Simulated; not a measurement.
Level: PBE, no spin polarisation; 420 eV; 4×4×4 (shifted by 0.5, 0, 0 steps) mesh; fermi-dirac occupations (width 0.0112 eV); the program, fixed geometry.

Computed maps in the lattice plane spanned by a (left to right, 4.17 Å, 13 points from zero) and c (bottom to top, 4.14 Å, 13 points from zero), 91° apart, at height 0.503 along b. The fields are smooth PAW ones with compensation charges, not the true ones near nuclei.

Valence density. Digits on a logarithmic scale: 0 up to 0.03 e/Å³, each further digit a factor of 1.6, 9 from 1.3 e/Å³ up:
```
2234678876432
3345677776543
4456776676654
6667788777766
7777877777777
8876877677678
8876776677678
7777877778777
6667788787766
4456776677654
3345677776543
2234678876432
2234678875432
```

ELF. Ten even steps from '0' (0.00) to '9' (0.95):
```
0114688886311
1124530035421
4346730047644
7657872278756
9834774467437
9800342243007
9800242243008
9833764467437
7657873378756
4456740047644
1134530035431
0114678876311
0014799997310
```

The cell is LaB6. Which atoms lie within 0.2 Å of this plane, and where (fractions of a and c)?

B at (0.20, 0.50), B at (0.81, 0.50), B at (0.50, 0.20), B at (0.49, 0.79). The whole cell:
```
La B
1.0
     4.16975    0.01622   -0.02789
     0.01622    4.16979   -0.02143
    -0.02789   -0.02143    4.13806
La B
1 6
Direct
  0.00668 0.99589 0.99874
  0.20283 0.50289 0.49622
  0.49840 0.20365 0.50347
  0.80821 0.48841 0.49844
  0.50487 0.81058 0.49509
  0.50089 0.50293 0.20109
  0.49463 0.49597 0.79396
```

Origin: a known structure type with other elements, at an estimated volume, so it need not be a known compound. Caveats: the k mesh is coarse if the cell is a metal; f levels without a U or exact exchange are poorly placed.

The run behind this (7 atoms in its input, 3 SCF iterations) took 2.2 min (wall time) on one thread (processor not recorded). The program was a development build.
